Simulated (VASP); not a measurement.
# Cr (Im-3m) in VASP: a series of runs, part 2 of 2

VASP 6.6.1. The steps go on from the part before.

### 3 Electrostatic potential, PBE+D3(BJ)

This run uses another cell than the first one, of 11.21 Å³/atom, 1.022 times its volume.

INCAR reads:

```
ALGO = Normal
EDIFF = 1E-7
ENCUT = 520
GGA = PE
ISIF = 2
ISMEAR = 1
IVDW = 12
LASPH = T
LCHARG = T
LREAL = F
LVHAR = T
LWAVE = F
NELM = 150
PREC = Accurate
SIGMA = 0.1
```

KPOINTS reads:

```
k-points
0
Gamma
  20 20 20
```

POSCAR reads:

```
Cr                                      
1.0
   -1.4100239492      1.4100239492      1.4100239492
    1.4100239492     -1.4100239492      1.4100239492
    1.4100239492      1.4100239492     -1.4100239492
  Cr            
     1
Direct
     0.0000000000000000    0.0000000000000000    0.0000000000000000
```

Potentials or basis: VASP PAW PBE potentials, release 64 (Cr_pv).

Started as:

```sh
cat potpaw_PBE.64/Cr_pv/POTCAR > POTCAR
mpirun -np 1 vasp_std > vasp.out
```

OUTCAR:

```text
EDIFF = 1E-7
   ENCUT = 520
   GGA = PE
   ISIF = 2
   ISMEAR = 1
   IVDW = 12
   LASPH = T
   LREAL = F
   NELM = 150
   PREC = Accurate
 IVDW          = 12

 ion  position               nearest neighbor table
   1  0.000  0.000  0.000-

  LATTYP: Found a body centered cubic cell.
 ALAT       =     2.8200478984

  Lattice vectors:

 A1 = (  -1.4100239492,   1.4100239492,   1.4100239492)
 A2 = (   1.4100239492,  -1.4100239492,   1.4100239492)
 A3 = (   1.4100239492,   1.4100239492,  -1.4100239492)

Analysis of symmetry for initial positions (statically):
=====================================================================
 Subroutine PRICEL returns:
 Original cell was already a primitive cell.

 Routine SETGRP: Setting up the symmetry group for a
 body centered cubic supercell.

 Subroutine GETGRP returns: Found 48 space group operations
 (whereof 48 operations were pure point group operations)
 out of a pool of 48 trial point group operations.

The static configuration has the point symmetry O_h .

Analysis of symmetry for dynamics (positions and initial velocities):
=====================================================================
 Subroutine PRICEL returns:
 Original cell was already a primitive cell.

 Routine SETGRP: Setting up the symmetry group for a
 body centered cubic supercell.

 Subroutine GETGRP returns: Found 48 space group operations
 (whereof 48 operations were pure point group operations)
 out of a pool of 48 trial point group operations.

The dynamic configuration has the point symmetry O_h .

 Subroutine INISYM returns: Found 48 space group operations
 (whereof 48 operations are pure point group operations),
 and found     1 'primitive' translations

----------------------------------------------------------------------------------------

                                     Primitive cell

  volume of cell :      11.2135

  direct lattice vectors                    reciprocal lattice vectors
    -1.410023949  1.410023949  1.410023949     0.000000000  0.354603906  0.354603906
     1.410023949 -1.410023949  1.410023949     0.354603906  0.000000000  0.354603906
     1.410023949  1.410023949 -1.410023949     0.354603906  0.354603906  0.000000000

  length of vectors
     2.442233120  2.442233120  2.442233120     0.501485653  0.501485653  0.501485653

  position of ions in fractional coordinates (direct lattice)
     0.000000000  0.000000000  0.000000000

  ion indices of the primitive-cell ions
   primitive index   ion index
                 1           1

----------------------------------------------------------------------------------------

 KPOINTS: k-points

Automatic generation of k-mesh.
 Grid dimensions read from file:
 generate k-points for:   20   20   20

 Generating k-lattice:

  Cartesian coordinates                     Fractional coordinates (reciprocal lattice)
     0.000000000  0.017730195  0.017730195     0.050000000  0.000000000  0.000000000
     0.017730195  0.000000000  0.017730195     0.000000000  0.050000000  0.000000000
     0.017730195  0.017730195  0.000000000     0.000000000  0.000000000  0.050000000

  Length of vectors
     0.025074283  0.025074283  0.025074283

  Shift w.r.t. Gamma in fractional coordinates (k-lattice)
     0.000000000  0.000000000  0.000000000

 Subroutine IBZKPT returns following result:
 ===========================================

 Found    256 irreducible k-points:

 Following reciprocal coordinates:
            Coordinates               Weight
  0.000000  0.000000  0.000000      1.000000
  0.050000  0.000000  0.000000     12.000000
  0.100000  0.000000  0.000000     12.000000
  0.150000  0.000000  0.000000     12.000000
  0.200000  0.000000  0.000000     12.000000
  0.250000  0.000000  0.000000     12.000000
[... 16 lines left out ...]
  0.200000  0.100000  0.000000     48.000000
  0.250000  0.100000  0.000000     48.000000
 [... further k-points ...]
   k-points           NKPTS =    256   k-points in BZ     NKDIM =    256   number of bands    NBANDS=     10
   number of dos      NEDOS =    301   number of ions     NIONS =      1
   total plane-waves  NPLWV =   5832
   dimension x,y,z NGX =    18 NGY =   18 NGZ =   18
   dimension x,y,z NGXF=    36 NGYF=   36 NGZF=   36
   ions per type =               1
   NGX,Y,Z   is equivalent  to a cutoff of  12.25, 12.25, 12.25 a.u.
   NGXF,Y,Z  is equivalent  to a cutoff of  24.51, 24.51, 24.51 a.u.
 SYSTEM =  unknown system
   PREC   = accura    normal or accurate (medium, high low for compatibility)
   ISTART =      0    job   : 0-new  1-cont  2-samecut
   ICHARG =      2    charge: 1-file 2-atom 10-const
   ISPIN  =      1    spin polarized calculation?
   LNONCOLLINEAR =      F non collinear calculations
   LSORBIT =      F    spin-orbit coupling
   LASPH  =      T    aspherical Exc in radial PAW
   ENCUT  =  520.0 eV  38.22 Ry    6.18 a.u.   4.54  4.54  4.54*2*pi/ulx,y,z
   NELM   =    150;   NELMIN=  2; NELMDL= -5     # of ELM steps
   EDIFF  = 0.1E-06   stopping-criterion for ELM
   LREAL  =      F    real-space projection
   EDIFFG = 0.1E-05   stopping-criterion for IOM
   NSW    =      0    number of steps for IOM
   IBRION =     -1    ionic relax: 0-MD 1-quasi-New 2-CG
   NFREE  =      0    steps in history (QN), initial steepest desc. (CG)
   ISIF   =      2    stress and relaxation
   ISYM   =      2    0-nonsym 1-usesym 2-fastsym
   POTIM  = 0.5000    time-step for ionic-motion
   TEBEG  =    0.0;   TEEND  =   0.0 temperature during run
   PSTRESS=    0.0 pullay stress
   NELECT =      12.0000    total number of electrons
   NUPDOWN=      -1.0000    fix difference up-down
   EMIN   =  10.00;   EMAX   =-10.00  energy-range for DOS
   EFERMI =   0.00;   METHOD = LEGACY
   ISMEAR =     1;   SIGMA  =   0.10  broadening in eV -4-tet -1-fermi 0-gaus
   EFERMI_NEDOS =   21; number of points for ismear=-14 and -15
   IALGO  =     38    algorithm
   IMIX   =      4    mixing-type and parameters
     AMIX     =   0.40;   BMIX     =  1.00
     AMIX_MAG =   1.60;   BMIX_MAG =  1.00
  volume/ion in A,a.u.               =      11.21        75.67
  Fermi-wavevector in a.u.,A,eV,Ry     =   1.674514  3.164372 38.150693  2.803997
  Thomas-Fermi vector in A             =   2.759296
   LORBIT       =      0    0 simple, 1 ext, 2 COOP (PROOUT), +10 PAW based schemes
   GGA     = PE    functional components
   LHFCALC =     F    Hartree Fock is set to
   AEXX    =    0.0000 exact exchange contribution
   IVDW    =    12    specifies the selected vdW correction
   LEPSILON=     F    determine dielectric tensor
   LRPA    =     F    only Hartree local field effects (RPA)
 non-spin polarized calculation
 Methfessel and Paxton  Order N= 1 SIGMA  =   0.10
  energy-cutoff  :      520.00
  volume of cell :       11.21
 maximum number of plane-waves:       321
   NGX =  9   NGY =  9   NGZ =  9

 number of electron      12.0000011 magnetization

 Free energy of the ion-electron system (eV)
  ---------------------------------------------------
  ext. energy  EPLUGINS =         0.00000000
  ---------------------------------------------------
  free energy    TOTEN  =        -9.50979901 eV

  energy without entropy =       -9.50959531  energy(sigma->0) =       -9.50973111

 E-fermi :  11.4252     XC(G=0): -13.8468

 val. band max:       11.4168488446   @ k =  -0.1500   0.2000   0.1000
 cond. band min:      11.4380706207   @ k =   0.1500   0.0500   0.0000
 fundamental gap:      0.0212217760
 Fermi energy:        11.4252270885

 k-point     1 :       0.0000    0.0000    0.0000
  band No.  band energies     occupation
      1     -31.2831      2.00000
      2     -31.2831      2.00000
      3     -31.2831      2.00000
      4       3.4391      2.00000
      5      10.4520      2.00000
      6      10.4520      2.00000
      7      10.4520      2.00000
      8      12.5858     -0.00000
      9      12.5858     -0.00000
     10      18.5281      0.00000
[... 287 lines left out ...]
 k-point    24 :       0.2500    0.1000    0.0000
  band No.  band energies     occupation
      1     -31.9621      2.00000
      2     -31.5011      2.00000
      3     -31.3216      2.00000
      4       6.6641      2.00000
      5       9.3584      2.00000
      6       9.9196      2.00000
      7      12.1951     -0.00000
      8      12.8808     -0.00000
      9      13.2355     -0.00000
     10      18.5270      0.00000

 [... further k-points ...]

------------------------ aborting loop because EDIFF is reached ----------------------------------------

 Edisp (eV)   -0.51062

 E8    (eV) :    -0.2272

  FORCE on cell =-STRESS in cart. coord.  units (eV):
  Direction    XX          YY          ZZ          XY          YZ          ZX
  --------------------------------------------------------------------------------------
  -------------------------------------------------------------------------------------
  Total      -0.00446    -0.00446    -0.00446     0.00000     0.00000    -0.00000
  in kB      -0.63747    -0.63747    -0.63747     0.00000     0.00000    -0.00000
  external pressure =       -0.64 kB  Pullay stress =        0.00 kB

 VOLUME and BASIS-vectors are now :
 -----------------------------------------------------------------------------
  energy-cutoff  :      520.00
  volume of cell :       11.21
      direct lattice vectors                 reciprocal lattice vectors
    -1.410023949  1.410023949  1.410023949     0.000000000  0.354603906  0.354603906
     1.410023949 -1.410023949  1.410023949     0.354603906  0.000000000  0.354603906
     1.410023949  1.410023949 -1.410023949     0.354603906  0.354603906  0.000000000

 POSITION                                       TOTAL-FORCE (eV/Angst)
 -----------------------------------------------------------------------------------
      0.00000      0.00000      0.00000        -0.000000      0.000000      0.000000
 -----------------------------------------------------------------------------------
    total drift:                                0.000000      0.000000      0.000000

  FREE ENERGIE OF THE ION-ELECTRON SYSTEM (eV)
  ---------------------------------------------------
  free  energy   TOTEN  =       -10.0204205398 eV

  energy  without entropy=      -10.0202168456  energy(sigma->0) =      -10.02035264
```

OSZICAR:

```text
N       E                     dE             d eps       ncg     rms          rms(c)
DAV:   1     0.733006203695E+02    0.73301E+02   -0.74514E+03  5120   0.145E+03
DAV:   2    -0.987689426423E+01   -0.83178E+02   -0.80931E+02  5166   0.326E+02
DAV:   3    -0.111280918228E+02   -0.12512E+01   -0.12225E+01  5572   0.481E+01
DAV:   4    -0.111379458425E+02   -0.98540E-02   -0.98316E-02  6008   0.414E+00
DAV:   5    -0.111380562653E+02   -0.11042E-03   -0.11041E-03  5648   0.404E-01    0.134E+01
DAV:   6    -0.953529319467E+01    0.16028E+01   -0.73968E+00  5266   0.415E+01    0.183E+00
DAV:   7    -0.951987691282E+01    0.15416E-01   -0.58987E-02  5532   0.264E+00    0.105E+00
DAV:   8    -0.950978740035E+01    0.10090E-01   -0.49139E-03  5676   0.122E+00    0.791E-02
DAV:   9    -0.950982670169E+01   -0.39301E-04   -0.27828E-04  5462   0.226E-01    0.387E-02
DAV:  10    -0.950980182676E+01    0.24875E-04   -0.14916E-05  5280   0.494E-02    0.711E-03
DAV:  11    -0.950979891935E+01    0.29074E-05   -0.13336E-06  5402   0.140E-02    0.115E-03
DAV:  12    -0.950979901960E+01   -0.10025E-06   -0.16600E-08  2650   0.145E-03    0.189E-04
DAV:  13    -0.950979900642E+01    0.13179E-07   -0.13067E-09  2592   0.567E-04
   1 F= -.10020421E+02 E0= -.10020353E+02  d E =-.203694E-03
```

Wall time 10 s (1 thread of Intel Xeon 6975P-C (Granite Rapids), shared host); peak memory 0.15 GiB.

Results:

```
Free energy                : -10.0204 eV
Pressure                   : -0.1 GPa
Band gap on the k mesh     : none (metal or under the smearing width)
Dispersion energy per atom : -0.511 eV
```

Caveat: the run has no spin polarisation; pairwise dispersion overbinds metals, which lowers pressure and volume. Spin polarisation is off, so any magnetic state and its effect on volume and gap are missing.
